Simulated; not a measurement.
The cell is B2SbP as one 8-atom ordering (I-42d) on the zincblende lattice; cell and atoms were relaxed with r2SCAN. Space group I-42d (No. 122), tetragonal; a = 4.899 Å, c = 9.664 Å in the conventional setting, 14.50 Å³ an atom. Around P lie 4 B at 1.98 Å; around B lie 2 P at 1.98 Å and 2 Sb at 2.26 Å; around Sb lie 4 B at 2.26 Å.

```xyz
8
Lattice="-2.4496 2.4496 4.8321 2.4496 -2.4496 4.8321 2.4496 2.4496 -4.8321" Properties=species:S:1:pos:R:3 pbc="T T T"
P     0.0000    0.0000    0.0000
B     1.4665    1.2248    3.6241
P     2.4496    0.0000    2.4161
B    -1.2248    1.4665    6.0402
Sb    0.0000    0.0000    4.8321
B     0.9831    1.2248   -1.2080
Sb    0.0000    2.4496    2.4161
B     1.2248   -1.4665    6.0402
```

4 runs of a PAW code on this cell differ in the functional (and in the settings that go with it). Levels are in eV from each run's valence top; v1 is the last filled band, c1 the first empty one.

Run A, mean stress -1.6 GPa (compression positive):
```
point     v4     v3     v2     v1    c1    c2
    Γ  -3.80  -0.01  -0.01   0.00  2.27  2.67
    X  -1.59  -1.59  -1.08  -1.08  4.18  4.18
    P  -1.68  -1.68  -1.46  -1.46  4.59  4.59
    N  -3.46  -2.94  -2.38  -1.30  4.38  4.74
    M  -2.74  -2.74  -2.03  -2.03  2.59  2.59
    S  -3.39  -3.02  -1.60  -1.20  2.67  4.35
```

Run B, mean stress -1.5 GPa (compression positive):
```
point     v4     v3     v2     v1    c1    c2
    Γ  -3.76  -0.02  -0.02   0.00  1.60  2.00
    X  -1.57  -1.57  -1.06  -1.06  3.50  3.50
    P  -1.66  -1.66  -1.44  -1.44  3.90  3.90
    N  -3.41  -2.90  -2.34  -1.28  3.70  4.05
    M  -2.70  -2.70  -2.01  -2.01  1.91  1.91
    S  -3.34  -2.98  -1.57  -1.19  2.01  3.67
```

Run C, mean stress 0.0 GPa (compression positive):
```
point     v4     v3     v2     v1    c1    c2
    Γ  -3.65  -0.02  -0.02   0.00  1.13  1.55
    X  -1.54  -1.54  -1.08  -1.08  2.95  2.95
    P  -1.64  -1.64  -1.43  -1.43  3.37  3.37
    N  -3.31  -2.84  -2.27  -1.29  3.20  3.44
    M  -2.64  -2.64  -2.00  -2.00  1.45  1.45
    S  -3.24  -2.91  -1.56  -1.19  1.53  3.14
```

Run D, mean stress +1.3 GPa (compression positive):
```
point     v4     v3     v2     v1    c1    c2
    Γ  -3.44  -0.02  -0.02   0.00  0.99  1.33
    X  -1.44  -1.44  -1.00  -1.00  2.69  2.69
    P  -1.53  -1.53  -1.33  -1.33  3.12  3.12
    N  -3.15  -2.69  -2.14  -1.21  2.95  3.21
    M  -2.48  -2.48  -1.86  -1.86  1.30  1.30
    S  -3.06  -2.73  -1.46  -1.11  1.37  2.87
```

Problem. Match the runs to PBE, r2SCAN, HSE06, PBE0.

Solution. A is PBE0, B is HSE06, C is r2SCAN, D is PBE. In order of the gap: PBE 0.93, r2SCAN 1.08, HSE06 1.54, PBE0 2.21 eV. The stress vanishes for r2SCAN, which relaxed the cell.

(Calculated; spin-unpolarised; the phase may be known or hypothetical.)

Spin-orbit coupling is left out, which matters wherever the heavy atoms make up the band edges.

The stress of a hybrid is loosely converged in these runs.

The meshes of the hybrids are coarse, so their gaps aren't converged to the digits shown.

Wall times with 8 atoms in the input: PBE band structure, 11 s; r2SCAN single point, 13 s; r2SCAN relaxation, 23 s; PBE relaxation, 43 s; PBE0 single point, 85 s; HSE06 single point, 87 s. They ran on 4 threads of Arm Neoverse V2. Launch command: `dft run input.yaml --threads 4 --pin off --max-ram 6451MiB --backend cpu --events-out ev --progress --plain --runs-dir out`. Each time covers all that its run computed. The hosts were shared, and the program was a development build.
